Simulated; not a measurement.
The calculation used an electronic-structure code, DFT PBE, scalar-relativistic, plane waves, PAW. All cells share a 420 eV cutoff and Γ-centred k meshes spaced at most about 0.3 Å⁻¹ (about 0.25 or finer for metals, 2π included). No spin polarisation.

All energies are static (0 K, no zero-point motion).

**Question.** Order these relaxed structures of Ge3Te2Pt by energy, lowest first, with the energy over the lowest of them.
A.

```
Ge Te Pt
1.0
    -2.57559    2.57559    5.67805
     2.57559   -2.57559    5.67805
     2.57559    2.57559   -5.67805
Ge Te Pt
3 2 1
Direct
  0.50000 0.00000 0.50000
  0.00000 0.50000 0.50000
  0.00000 0.00000 0.00000
  0.74068 0.74068 0.00000
  0.25932 0.25932 0.00000
  0.50000 0.50000 0.00000
```

B.

```
Ge Te Pt
1.0
     6.73701    0.00000    0.00000
    -3.36851    5.83442    0.00000
     0.00000    0.00000   10.23531
Ge Te Pt
6 4 2
Direct
  0.73456 0.86728 0.75000
  0.26544 0.13272 0.25000
  0.86728 0.73456 0.25000
  0.13272 0.86728 0.75000
  0.13272 0.26544 0.75000
  0.86728 0.13272 0.25000
  0.66667 0.33333 0.75000
  0.33333 0.66667 0.25000
  0.00000 0.00000 0.50000
  0.00000 0.00000 0.00000
  0.33333 0.66667 0.75000
  0.66667 0.33333 0.25000
```

C.

```
Ge Te Pt
1.0
     5.34275    0.00000    0.00000
    -2.67137    4.62696    0.00000
     0.00000    0.00000    5.84728
Ge Te Pt
3 2 1
Direct
  0.50000 0.00000 0.50000
  0.50000 0.50000 0.50000
  0.00000 0.50000 0.50000
  0.33333 0.66667 0.00000
  0.66667 0.33333 0.00000
  0.00000 0.00000 0.00000
```

D.

```
Ge Te Pt
1.0
     3.17890    0.00000    0.00000
     0.00000    3.17890    0.00000
     0.00000    0.00000   13.58043
Ge Te Pt
3 2 1
Direct
  0.00000 0.00000 0.00000
  0.00000 0.00000 0.61384
  0.00000 0.00000 0.38616
  0.50000 0.50000 0.82379
  0.50000 0.50000 0.17621
  0.50000 0.50000 0.50000
```

**Answer.** D (0 meV/atom), A (69 meV/atom), B (250 meV/atom), C (430 meV/atom). Forms: D P4/mmm; A I4/mmm; B P6_3/mmc; C P6/mmm. Counting Ge or Te atoms around Pt (for each partner element, those within 1.25 times its shortest distance or 1.15 times the sum of covalent radii, where it is the nearest in units of that sum or under 1.3): D has Pt 8; A has Pt 6; B has Pt 3; C has Pt 6. A holds Ge–Ge nets (shortest 2.58 Å) (bonds between like non-metal atoms; other contacts aren't counted). All come from invented guesses. Even the lowest of the cells shown lies +0.11 eV/atom against the elements.

No dispersion correction is applied, so the spacing and binding between layers, chains or molecules are poorly described (P4/mmm, P6/mmm), and this can change margins and order among such cells. These runs have no spin–orbit coupling, which can matter for Pt and Te. Cells relaxed within their symmetry can be saddle points. Some types were kept out of the candidates beforehand, so the set may lack a known form.
